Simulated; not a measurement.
# Equation of state of manganese, hcp

All numbers below come from an electronic-structure code, DFT, LDA (PW92), plane waves (420 eV) with PAW, scalar-relativistic. (PAW data from PBE, frozen cores regenerated.)

The cell is scaled uniformly from the relaxed one, with fractional coordinates and shape fixed. Energies are extrapolated to zero smearing, pressures are those at the given smearing. Magnetic state: non-magnetic.

```
V (Å³/atom)  E − E₀ (meV/atom)  P (GPa)
      8.835              186.9    55.88
      9.237               76.7    33.15
      9.638               17.7    14.83
     10.040                0.0     0.03
     10.441               15.7   -11.92
     10.843               58.4   -21.56
     11.245              122.8   -29.31
```

**Question.** Fit a third-order Birch-Murnaghan equation.

**Answer.** V₀ = 10.04 Å³/atom, B₀ = 332 GPa, B₀′ = 4.3.

Cost: 7 timed runs behind this (inputs of 2 atoms) needed 9.7 to 15 s of wall time each (median 12 s), on 2 threads of Intel Xeon Platinum 8259CL (Skylake/Cascade Lake). The hosts were shared, and the program was a development build.
